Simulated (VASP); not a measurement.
Wanted: the native input for a VASP 6.6.1 run.

```
Task                   : relaxation of cell and atoms
Functional             : PBE
Potentials or basis    : VASP PAW PBE potentials, release 64 (Si, Ge_d)
Cutoff                 : 520 eV
k mesh                 : 4 × 4 × 5
Occupations            : gaussian, width 0.15 eV
Spin                   : no spin polarisation
Further INCAR settings : PREC = Normal; ALGO = Fast; EDIFF = 0.0001; IBRION = 2; EDIFFG = -0.08; NSW = 24; ISIF = 3
```

The structure of Si2Ge lies in POSCAR:

```
Si2Ge
1.0
    5.1554307200      0.0000000000      0.0000000000
    0.0000000000      5.1554307200      0.0000000000
    0.0000000000      0.0000000000      3.5473165600
Si Ge
4 2
Direct
    0.1952949100      0.8047050900      0.0000000000
    0.6952949100      0.6952949100      0.5000000000
    0.8047050900      0.1952949100      0.0000000000
    0.3047050900      0.3047050900      0.5000000000
    0.5000000000      0.5000000000      0.0000000000
    0.0000000000      0.0000000000      0.5000000000
```

The cell was built by a generator and needn't be a form met in nature.

One way to write it, as run:

INCAR

```
SYSTEM = Si2Ge
PREC = Normal
ENCUT = 520
EDIFF = 1E-4
ISMEAR = 0
SIGMA = 0.15
LREAL = .False.
LASPH = .True.
NELM = 60
ALGO = Fast
ISIF = 3
LWAVE = .False.
LCHARG = .False.
GGA = PE
IBRION = 2
NSW = 24
EDIFFG = -0.08
```

KPOINTS

```
regular mesh
0
Gamma
  4 4 5
  0 0 0
```

Potentials or basis: VASP PAW PBE potentials, release 64 (Si, Ge_d).

The run is started by

```bash
$ cat potpaw_PBE.64/Si/POTCAR potpaw_PBE.64/Ge_d/POTCAR > POTCAR
$ mpirun -np 1 vasp_std > vasp.out
```

Results of the run:

The relaxed volume is 21.47 Å³/atom and the relaxed cell is a = 5.704 Å, b = 5.704 Å, c = 3.960 Å, α = 90.00°, β = 90.00°, γ = 90.00°. The space group after relaxing (to 0.05 Å) is P4_2/mnm (No. 136) and the energy gained by relaxing is 516.3 meV/atom. The ionic steps are 11 and the pressure after relaxing is -0.1 GPa. The largest force after relaxing is 0.004 eV/Å. The band gap on the k mesh is none (metal or under the smearing width).

Caveat: the volume moved by over 15 % at a fixed basis, so the end points are rough; the relaxation stopped at a loose force limit of 0.08 eV/Å, so its end isn't a converged minimum.

Run time: 2.4 min on 1 thread of Intel(R) Xeon(R) Platinum 8559C (Emerald Rapids) (shared host), peak memory 0.17 GiB.
